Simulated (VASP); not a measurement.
## From VASP inputs to the unnamed code: Li$_{2}$S (antifluorite)

INCAR

```
IBRION = -1
LASPH = .TRUE.
ISIF = 2
LREAL = .FALSE.
LCHARG = .FALSE.
PREC = Accurate
ISMEAR = 0
ENCUT = 520
NSW = 0
NELM = 120
SIGMA = 0.01
NBANDS = 13
LWAVE = .FALSE.
GGA = PS
EDIFF = 1E-7
```

KPOINTS

```
KPOINTS created by Atomic Simulation Environment
0
Gamma
8 8 8
0 0 0
```

KPOINTS_OPT

```
special points
6
Reciprocal
0.0000000000 0.0000000000 0.0000000000 1
0.5000000000 0.0000000000 0.5000000000 1
0.5000000000 0.2500000000 0.7500000000 1
0.3750000000 0.3750000000 0.7500000000 1
0.5000000000 0.5000000000 0.5000000000 1
0.6250000000 0.2500000000 0.6250000000 1
```

POSCAR

```
S  Li
 1.0000000000000000
    -0.0000000000000000    2.8452942294682249    2.8452942294682249
     2.8452942294682249    0.0000000000000000    2.8452942294682249
     2.8452942294682249    2.8452942294682249   -0.0000000000000000
 S   Li
   1   2
Cartesian
 -0.0000000000000000  0.0000000000000000  0.0000000000000000
  1.4226471147341122  1.4226471147341122  1.4226471147341122
  4.2679413442023364  4.2679413442023364  4.2679413442023364
```

VASP ran with the recommended PBE PAW datasets (12 valence electrons in the cell).

Problem. Write an unnamed-code input for this cell and level of theory.

Solution. 

```yaml
crystal:
  lattice:
    - [0.0, 2.8452942295, 2.8452942295]
    - [2.8452942295, 0.0, 2.8452942295]
    - [2.8452942295, 2.8452942295, 0.0]
  atoms:
    - { symbol: S, position: [0.0, 0.0, 0.0] }
    - { symbol: Li, position: [0.25, 0.25, 0.25] }
    - { symbol: Li, position: [0.75, 0.75, 0.75] }
kpoints:
  mp_grid: { grid: [8, 8, 8] }
  band_path:
    path:
      - [0.0, 0.0, 0.0]
      - [0.5, 0.0, 0.5]
      - [0.5, 0.25, 0.75]
      - [0.375, 0.375, 0.75]
      - [0.5, 0.5, 0.5]
      - [0.625, 0.25, 0.625]
    npoints: 1
hamiltonian:
  xc: pbesol
scf:
  occupations: { method: fixed }
  n_extra_bands: 4
output:
  forces: true
  stress: true
  eigenvalues: true
```

Other inputs would serve too.

```
                               VASP   unnamed
gap between bands v and c   3.22 eV   3.22 eV
         least direct gap   4.13 eV   4.12 eV
                 pressure  -0.8 GPa  -0.8 GPa
```

Datasets and cutoffs are each program's own. VASP's cell holds 12 valence electrons and the unnamed code's 12. The unnamed code's stress includes a Pulay correction; VASP's doesn't.

Cost: the PBEsol single point behind this (3 atoms in its input) took 25 s of wall time on one MPI rank of Intel Xeon Platinum 8488C. Command: `mpirun -np 1 vasp_std`. The host was shared with other jobs, which can slow a run.
